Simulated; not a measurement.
**Energy ranking of Ga₂B structures**

Level of theory: DFT PBE, scalar-relativistic, plane waves, PAW. Settings: cutoff 420 eV, Γ-centred meshes spaced at most about 0.3 Å⁻¹, and about 0.25 Å⁻¹ or finer for metals (2π included), Gaussian smearing. No spin polarisation.

Formation energies are uncorrected and refer to the elements' standard structures at the same level.

These are static total energies at zero pressure. Only the structures computed here compete, so a lower one can exist.

Invented guesses were relaxed alike, and ends that match in structure were merged. ΔE counts from the first row. Coordination counts B atoms around Ga (those within 1.25 times the shortest such distance or 1.15 times the sum of covalent radii; the shortest distance is added where it is long for a bond). The ends were matched against large subsets of the Crystallography Open Database and the Materials Project, so a missing match doesn't prove that a structure is unreported.

```tsv
#	reached from	type and space group	atoms	Å³/atom	coordination	ΔE (meV/atom)	gap on mesh (eV)	in databases
1	YCd2 type (P-3m1)	anti-cadmium iodide, P-3m1 (No. 164)	3	14.6	Ga 3	0	0.00	no match
2	4-, 6-connected net, elements by coordination	I4_1/amd (No. 141)	6	14.8	Ga 2	99	0.00	no match
3	4-, 6-connected net, elements by coordination, changed on relaxing	I4/mmm (No. 139)	3	16.5	Ga 2	265	0.00	no match
4	random cell	P6/mmm (No. 191)	3	14.8	Ga 3 from 2.6 Å	499	0.00	no match
```

The lowest: Space group P-3m1 (No. 164), trigonal, a = 3.423 Å, c = 4.315 Å. Ga has 3 B at 2.24 Å; B is surrounded by 6 Ga at 2.24 Å. Its energy over the elements is +0.45 eV/atom. It can't be a ground state, since the elements alone are lower. An observed structure of this formula, if there is one, may be missing.

```
CELL_PARAMETERS angstrom
3.42285 0.00000 0.00000
-1.71143 2.96428 0.00000
0.00000 0.00000 4.31550
ATOMIC_POSITIONS crystal
Ga 0.33333 0.66667 0.24333
Ga 0.66667 0.33333 0.75667
B 0.00000 0.00000 0.00000
```

The second: Space group I4_1/amd (No. 141), tetragonal, a = 7.196 Å, c = 3.421 Å. Around Ga lie 2 B at 2.21 Å, 4 Ga at 2.68 Å and 2 B at 2.79 Å; around B lie 4 Ga at 2.21 Å and 4 Ga at 2.79 Å. Counting B atoms around Ga, the first has Ga 3 and the second has Ga 2. Cells relaxed within their symmetry can be saddle points. Some candidate types were left out of the draw beforehand, so a known form may be missing.
